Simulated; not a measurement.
**TlAgS₂: rattling a relaxed structure**

It was reached by relaxing an invented guess, and it needn't be the stable form of this composition.

Level of theory: DFT PBE, scalar-relativistic, plane waves, PAW. Plane waves to 420 eV, a k mesh through Γ of 12×12×8 on the computed 4-atom cell and Gaussian smearing (0.10 eV); no spin polarisation.

The cell below (4 atoms, space group P-4m2 (No. 115)) is relaxed within its symmetry.

```
Tl Ag S
1.0
     4.20270    0.00000    0.00000
     0.00000    4.20270    0.00000
     0.00000    0.00000    5.99284
Tl Ag S
1 1 2
Direct
  0.50000 0.50000 0.50000
  0.00000 0.00000 0.00000
  0.50000 0.00000 0.24092
  0.00000 0.50000 0.75908
```

For the test a repeat of it with 8 atoms (edges 4.20, 4.20, 11.99 Å) was strained at random (σ = 1.5 % a component), the atoms were moved at random (σ = 0.15 Å), and all was relaxed again on a coarse 6×6×2 mesh (in the run’s order of axes) with 0.20 eV smearing, with no symmetry imposed.

These runs have no spin–orbit coupling, which can matter for Tl.

Q: Is the structure stable against such a distortion?

A: It returns, within 1 meV/atom of the unmoved cell on that mesh and with the same symmetry when read at 0.1 Å. No instability shows in this cell; modes of other wave vectors, which need another repeat, aren't tested.

Wall time of the runs, where recorded: PBE single point (8 atoms), 7.5 s; PBE cell relaxation (2 runs, 4 to 8 atoms), 37 to 93 s each. They ran on one thread of Intel Xeon 6975P-C (Granite Rapids). Each time covers all that its run computed. The hosts were shared with other jobs. The program was a development build.
